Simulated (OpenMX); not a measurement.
# GaAs (P4/mmm) in OpenMX: notebook

One crystal, GaAs, is run at these levels: PBE+D3(BJ), PBE+D4; tasks: single point.

Program: OpenMX 3.8.5. These are calculated values, not measurements. Logs are shortened: lines on timing, memory, paths and dates and some standing lists are left out, and cuts for length are marked.

## (1) The structure

The structure is tetragonal, space group P4/mmm (No. 123). Conventional cell: a = 3.810 Å, b = 3.810 Å, c = 2.739 Å, α = 90.00°, β = 90.00°, γ = 90.00°. Ga (site symmetry 4/mmm) is surrounded by 4 As at 2.69 Å and 2 Ga at 2.74 Å. Around As (site symmetry 4/mmm) lie 4 Ga at 2.69 Å and 2 As at 2.74 Å.

The cell was built by a generator and needn't be a form met in nature.

## (2) Single point, PBE+D3(BJ)

File run.py:

```python
from ase.io import read
from ase.calculators.openmx import OpenMX
from ase.calculators.mixing import SumCalculator
from dftd3.ase import DFTD3

atoms = read('GaAs.xyz')

def calculator():
    omx = OpenMX(
        label='GaAs',
        command='openmx',
        nohup=True,
        xc='GGA-PBE',
        kpts=(5, 5, 7),
        system_currentdirectory='./',
        data_path='./DFT_DATA13',
        level_of_fileout=0,
        definition_of_atomic_species=[['Ga', 'Ga7.0-s3p2d2', 'Ga_PBE13'], ['As', 'As7.0-s3p2d2', 'As_PBE13']],
        atoms_speciesandcoordinates_unit='Ang',
        atoms_speciesandcoordinates=[['1', 'Ga', '0', '0', '0', 6.5, 6.5], ['2', 'As', '0', '0', '0', 7.5, 7.5]],
        scf_spinpolarization='off',
        scf_electronictemperature=580.226,
        scf_energycutoff=500.0,
        scf_maxiter=100,
        scf_eigenvaluesolver='band',
        scf_mixing_type='rmm-diisk',
        scf_init_mixing_weight=0.05,
        scf_min_mixing_weight=0.001,
        scf_max_mixing_weight=0.3,
        scf_mixing_history=25,
        scf_mixing_startpulay=8,
        scf_criterion=1e-08,
    )
    return SumCalculator([omx, DFTD3(method='pbe', damping='d3bj')])

atoms.calc = calculator()
print('stress_eV_A3', atoms.get_stress().round(8).tolist())
print('forces_eV_A', atoms.get_forces().round(6).tolist())
print('energy_eV', round(atoms.get_potential_energy(), 6))
print('dispersion_eV', round(atoms.calc.mixer.calcs[1].get_potential_energy(atoms), 6))
```

File GaAs.xyz:

```xyz
2
Lattice="3.8101400000 0.0000000000 0.0000000000 0.0000000000 3.8101400000 0.0000000000 0.0000000000 0.0000000000 2.7389100000" Properties=species:S:1:pos:R:3 pbc="T T T"
Ga     1.9050700000      1.9050700000      1.3694550000
As     0.0000000000      0.0000000000      1.3694550000
```

Potentials or basis: OpenMX 2013 PBE set, Ga7.0-s3p2d2, As7.0-s3p2d2, grid cutoff 500 Ry.

On the command line:

```sh
> python run.py > run.log
```

The program printed:

```text
Required cutoff energy (Ryd) for 3D-grids = 500.0000
      Used cutoff energy (Ryd) for 3D-grids = 475.9488, 475.9488, 477.4760
  Num. of grids of a-, b-, and c-axes = 50, 50, 36

  Num.Grid1.    50
  Num.Grid2.    50
  Num.Grid3.    36

  Cell_Volume =    268.321909806239 (Bohr^3)
  GridVol     =      0.002981354553 (Bohr^3)
  Cell vectors (bohr) of the grid cell (gtv)
    gtv_a =  0.144002411562,  0.000000000000,  0.000000000000
    gtv_b =  0.000000000000,  0.144002411562,  0.000000000000
    gtv_c =  0.000000000000,  0.000000000000,  0.143771927983
    |gtv_a| =  0.144002411562
    |gtv_b| =  0.144002411562
    |gtv_c| =  0.143771927983

***********************************************************

***********************************************************
                  SCF history at MD= 1
***********************************************************

   SCF=   1  NormRD=  1.000000000000  Uele= -24.476676633715
   SCF=   2  NormRD=  0.442038023023  Uele= -24.509079022037
   SCF=   3  NormRD=  0.403780112459  Uele= -24.543278425668
   SCF=   4  NormRD=  0.241772547884  Uele= -24.696909558217
   SCF=   5  NormRD=  0.155195641788  Uele= -24.798447702414
   SCF=   6  NormRD=  0.104351013911  Uele= -24.864573077761
   SCF=   7  NormRD=  0.072043602873  Uele= -24.907208946087
   SCF=   8  NormRD=  0.050484499268  Uele= -24.934566524691
   SCF=   9  NormRD=  0.004697424142  Uele= -24.985854442883
   SCF=  10  NormRD=  0.002498958510  Uele= -24.983566018742
   SCF=  11  NormRD=  0.000050692650  Uele= -24.984221481336
   SCF=  12  NormRD=  0.000005240432  Uele= -24.984208478875
   SCF=  13  NormRD=  0.000000184008  Uele= -24.984210716183
   SCF=  14  NormRD=  0.000000018709  Uele= -24.984210702040
   SCF=  15  NormRD=  0.000000001458  Uele= -24.984210701719

***********************************************************
        Total energy (Hartree) at MD = 1
***********************************************************

  Uele.        -24.984210701719

  Ukin.        188.186279901842
  UH0.       -1788.142882912666
  UH1.           0.003189259874
  Una.        -120.999933193104
  Unl.         -60.436970103237
  Uxc0.        -16.513907653728
  Uxc1.        -16.513907653728
  Ucore.      1631.527457895366
  Uhub.          0.000000000000
  Ucs.           0.000000000000
  Uzs.           0.000000000000
  Uzo.           0.000000000000
  Uef.           0.000000000000
  UvdW           0.000000000000
  Utot.       -182.890674459380

  Note:
[... 19 lines left out ...]
  (see also PRB 72, 045121(2005) for the energy contributions)

  Chemical potential (Hartree)      -0.172683427963

***********************************************************
           Eigenvalues (Hartree) of SCF KS-eq.
***********************************************************

   Chemical Potential (Hatree) =  -0.17268342796263
   Number of States            =  27.99999999999991
   Eigenvalues
              Up-spin           Down-spin

   kloop=0
   k1=  -0.40000 k2=  -0.40000 k3=  -0.42857

    1   -1.48309063203028  -1.48309063203028
    2   -1.48303944685380  -1.48303944685380
    3   -1.48271562021066  -1.48271562021066
    4   -1.48266777427155  -1.48266777427155
    5   -1.48171485834587  -1.48171485834587
    6   -0.72537967536279  -0.72537967536279
[... 13 lines left out ...]
   20    0.26628436670598   0.26628436670598
   21    0.52861997197608   0.52861997197608
   [... 17 higher levels ...]

   kloop=1
   k1=  -0.40000 k2=  -0.40000 k3=  -0.28571

    1   -1.48309681631600  -1.48309681631600
    2   -1.48304502805518  -1.48304502805518
    3   -1.48266375753899  -1.48266375753899
    4   -1.48229923997271  -1.48229923997271
    5   -1.48225175449286  -1.48225175449286
    6   -0.72637343670059  -0.72637343670059
[... 13 lines left out ...]
   20    0.23422624050019   0.23422624050019
   21    0.44693503860261   0.44693503860261
   [... 17 higher levels ...]

   [... 85 further k-points ...]

   kloop=87
   k1=   0.00000 k2=  -0.00000 k3=   0.00000

    1   -1.48479032248526  -1.48479032248526
    2   -1.48300991940036  -1.48300991940036
    3   -1.48291880926259  -1.48291880926259
    4   -1.48187610416595  -1.48187610416595
    5   -1.48187607550606  -1.48187607550606
    6   -0.73249382678527  -0.73249382678527
[... 13 lines left out ...]
   20    0.23240779941615   0.23240779941615
   21    0.31545405776329   0.31545405776329
   [... 17 higher levels ...]

***********************************************************
                   Mulliken populations
***********************************************************

  Total spin moment (muB)   0.000000000

                    Up spin      Down spin     Sum           Diff
      1   Ga      6.532657077  6.532657077  13.065314154   0.000000000
      2   As      7.467342923  7.467342923  14.934685846   0.000000000

 Sum of MulP: up   =    14.00000 down          =    14.00000
              total=    28.00000 ideal(neutral)=    28.00000

  Decomposed Mulliken populations

    1   Ga          Up spin      Down spin     Sum           Diff
            multiple
  s           0    0.743886535  0.743886535   1.487773070   0.000000000
   sum over m      0.743886535  0.743886535   1.487773070   0.000000000
  s           1    0.004001662  0.004001662   0.008003324   0.000000000
   sum over m      0.004001662  0.004001662   0.008003324   0.000000000
  s           2    0.001336274  0.001336274   0.002672548   0.000000000
   sum over m      0.001336274  0.001336274   0.002672548   0.000000000
   sum over m+mul  0.749224471  0.749224471   1.498448942   0.000000000
  px          0    0.252813484  0.252813484   0.505626969   0.000000000
  py          0    0.252813979  0.252813979   0.505627957   0.000000000
  pz          0    0.247920560  0.247920560   0.495841119   0.000000000
   sum over m      0.753548023  0.753548023   1.507096045   0.000000000
  px          1    0.000040312  0.000040312   0.000080624   0.000000000
  py          1    0.000040278  0.000040278   0.000080556   0.000000000
  pz          1   -0.001756518 -0.001756518  -0.003513036   0.000000000
   sum over m     -0.001675928 -0.001675928  -0.003351856   0.000000000
   sum over m+mul  0.751872095  0.751872095   1.503744190   0.000000000
  d3z^2-r^2   0    0.997320383  0.997320383   1.994640766   0.000000000
  dx^2-y^2    0    0.999468021  0.999468021   1.998936043   0.000000000
  dxy         0    0.997510540  0.997510540   1.995021079   0.000000000
  dxz         0    0.998835432  0.998835432   1.997670863   0.000000000
  dyz         0    0.998835432  0.998835432   1.997670864   0.000000000
   sum over m      4.991969807  4.991969807   9.983939614   0.000000000
  d3z^2-r^2   1    0.006527970  0.006527970   0.013055940   0.000000000
  dx^2-y^2    1   -0.006342046 -0.006342046  -0.012684092   0.000000000
  dxy         1    0.027788668  0.027788668   0.055577336   0.000000000
  dxz         1    0.005808022  0.005808022   0.011616043   0.000000000
  dyz         1    0.005808091  0.005808091   0.011616181   0.000000000
   sum over m      0.039590704  0.039590704   0.079181408   0.000000000
   sum over m+mul  5.031560511  5.031560511  10.063121022   0.000000000

    2   As          Up spin      Down spin     Sum           Diff
            multiple
  s           0    0.896696079  0.896696079   1.793392157   0.000000000
   sum over m      0.896696079  0.896696079   1.793392157   0.000000000
  s           1   -0.008265940 -0.008265940  -0.016531881   0.000000000
   sum over m     -0.008265940 -0.008265940  -0.016531881   0.000000000
  s           2    0.001012314  0.001012314   0.002024627   0.000000000
   sum over m      0.001012314  0.001012314   0.002024627   0.000000000
   sum over m+mul  0.889442452  0.889442452   1.778884904   0.000000000
  px          0    0.501047208  0.501047208   1.002094416   0.000000000
  py          0    0.501047453  0.501047453   1.002094905   0.000000000
  pz          0    0.489779037  0.489779037   0.979558075   0.000000000
   sum over m      1.491873698  1.491873698   2.983747396   0.000000000
  px          1   -0.021882860 -0.021882860  -0.043765721   0.000000000
  py          1   -0.021883071 -0.021883071  -0.043766142   0.000000000
  pz          1   -0.017692655 -0.017692655  -0.035385310   0.000000000
   sum over m     -0.061458587 -0.061458587  -0.122917173   0.000000000
   sum over m+mul  1.430415111  1.430415111   2.860830223   0.000000000
  d3z^2-r^2   0    0.999862765  0.999862765   1.999725530   0.000000000
  dx^2-y^2    0    0.999875565  0.999875565   1.999751129   0.000000000
  dxy         0    0.999766996  0.999766996   1.999533991   0.000000000
  dxz         0    0.999925351  0.999925351   1.999850703   0.000000000
  dyz         0    0.999925352  0.999925352   1.999850703   0.000000000
   sum over m      4.999356028  4.999356028   9.998712057   0.000000000
  d3z^2-r^2   1    0.057387618  0.057387618   0.114775235   0.000000000
  dx^2-y^2    1    0.018006084  0.018006084   0.036012167   0.000000000
  dxy         1    0.038894976  0.038894976   0.077789953   0.000000000
  dxz         1    0.016920314  0.016920314   0.033840628   0.000000000
  dyz         1    0.016920340  0.016920340   0.033840680   0.000000000
   sum over m      0.148129331  0.148129331   0.296258663   0.000000000
   sum over m+mul  5.147485360  5.147485360  10.294970719   0.000000000

***********************************************************
       xyz-coordinates (Ang) and forces (Hartree/Bohr)
***********************************************************

<coordinates.forces
  2
    1    Ga     1.90507   1.90507   1.36946   0.000000000003 -0.000000000000 -0.000000000000
    2    As     0.00000   0.00000   1.36946  -0.000000000003  0.000000000000 -0.000000000000
coordinates.forces>

***********************************************************
       Fractional coordinates of the final structure
***********************************************************

     1     Ga     0.50000000000000   0.50000000000000   0.50000000000000
     2     As     0.00000000000000   0.00000000000000   0.50000000000000
```

Run time: 82 s. Hardware: 1 thread of Arm Neoverse V1, shared host; peak memory 0.84 GiB.

Results:

```yaml
Free_energy: -4977.4509 eV
Pressure: -1.3 GPa
Band_gap_on_the_k_mesh: none (metal or under the smearing width)
Dispersion_energy_per_atom: -0.367 eV
```

Caveat: the basis of atomic orbitals isn't converged, which shifts pressures, moduli and gaps; pairwise dispersion overbinds metals, which lowers pressure and volume.

## (3) Single point, PBE+D4

run.py: that of step 2 with these lines changed.

```diff
@@ -3,3 +3,3 @@
 from ase.calculators.mixing import SumCalculator
-from dftd3.ase import DFTD3
+from dftd4.ase import DFTD4
 
@@ -33,3 +33,3 @@
     )
-    return SumCalculator([omx, DFTD3(method='pbe', damping='d3bj')])
+    return SumCalculator([omx, DFTD4(method='pbe')])
```

GaAs.xyz is that of step 2.

Potentials or basis: OpenMX 2013 PBE set, Ga7.0-s3p2d2, As7.0-s3p2d2, grid cutoff 500 Ry.

On the command line:

```sh
> python run.py > run.log
```

It took 82 s on 1 thread of Arm Neoverse V1, shared host; peak memory 0.84 GiB.

The run converged. Its results:

```yaml
Free_energy: -4977.6574 eV
Pressure: -1.9 GPa
Band_gap_on_the_k_mesh: none (metal or under the smearing width)
Dispersion_energy_per_atom: -0.471 eV
```

Levels at points of the mesh, in eV from the Fermi level:
```
           k point  band 10  band 11  band 12  band 13  band 14  band 15  band 16  band 17  band 18  band 19
(0.00, 0.00, 0.00)   -14.86   -13.27    -4.30    -2.58    -2.58     3.75     5.44     7.58     7.58    10.26
```

Caveat: the basis of atomic orbitals isn't converged, which shifts pressures, moduli and gaps; pairwise dispersion overbinds metals, which lowers pressure and volume.
